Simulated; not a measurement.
All numbers below come from DFT PBE, scalar-relativistic, plane waves, PAW. Settings: cutoff 420 eV, Γ-centred meshes spaced at most about 0.3 Å⁻¹, and about 0.25 Å⁻¹ or finer for metals (2π included), Gaussian smearing. No spin polarisation.

Each guess is relaxed in cell and atoms at zero pressure, on a coarse mesh first where it starts far from rest and then on a converged one. The steps can't lower the symmetry of the start, but it can rise. Energies are static (0 K, no zero-point motion).

Two unrelaxed guesses for Y₃Si₂F:

Guess 1.

```yaml
crystal:
  lattice:
    - [6.13646, 0.00000, 0.00000]
    - [-3.06823, 5.31433, 0.00000]
    - [0.00000, 0.00000, 3.32207]
  atoms:
    - { symbol: Y, position: [0.50000, 0.00000, 0.50000] }
    - { symbol: Y, position: [0.50000, 0.50000, 0.50000] }
    - { symbol: Y, position: [0.00000, 0.50000, 0.50000] }
    - { symbol: Si, position: [0.33333, 0.66667, 0.00000] }
    - { symbol: Si, position: [0.66667, 0.33333, 0.00000] }
    - { symbol: F, position: [0.00000, 0.00000, 0.00000] }
```

Guess 2.

```yaml
crystal:
  lattice:
    - [5.64240, 0.00000, 0.00000]
    - [-2.82120, 4.88647, 0.00000]
    - [0.00000, 0.00000, 4.16738]
  atoms:
    - { symbol: Y, position: [0.00000, 0.50000, 0.99502] }
    - { symbol: Y, position: [0.50000, 0.00000, 0.99502] }
    - { symbol: Y, position: [0.50000, 0.50000, 0.99502] }
    - { symbol: Si, position: [0.66667, 0.33333, 0.49615] }
    - { symbol: Si, position: [0.33333, 0.66667, 0.49615] }
    - { symbol: F, position: [0.00000, 0.00000, 0.19263] }
```

Task: Which guess leads to the lower structure, and by how much?

Result: Guess 2 ends lower, by 131 meV/atom. Guess 1: P6/mmm at 18.1 Å³/atom → P6/mmm at 30.1 Å³/atom; Guess 2: P6mm at 19.2 Å³/atom → P6/mmm at 29.3 Å³/atom. The shortest distance is 2.86 Å (Y–Si) in the end of guess 1 and 2.86 Å (Y–Si) in the end of guess 2. End of guess 1. Conventional cell: a = 7.444 Å, c = 3.763 Å. Y is surrounded by 4 Si at 2.86 Å, 6 Y at 3.72–3.76 Å and 4 F at 4.17 Å; Si is surrounded by 6 Y at 2.86 Å, 2 Si at 3.76 Å, 3 F at 4.30 Å and 3 Si at 4.30 Å; F has 2 F at 3.76 Å, 12 Y at 4.17 Å and 6 Si at 4.30 Å (long contacts). End of guess 2. Conventional cell: a = 7.194 Å, c = 3.921 Å. Y has 4 Si at 2.86 Å, 4 Y at 3.60 Å and 2 F at 3.60 Å; around Si lie 6 Y at 2.86 Å; around F lie 6 Y at 3.60 Å and 2 F at 3.92 Å (long contacts).

Ends held by symmetry can be saddle points. Neither end is the lowest form computed: that has space group R-3m (No. 166) and lies 0.60 eV/atom below the better end. Some candidate types were left out of the draw beforehand, so a known form may be missing.
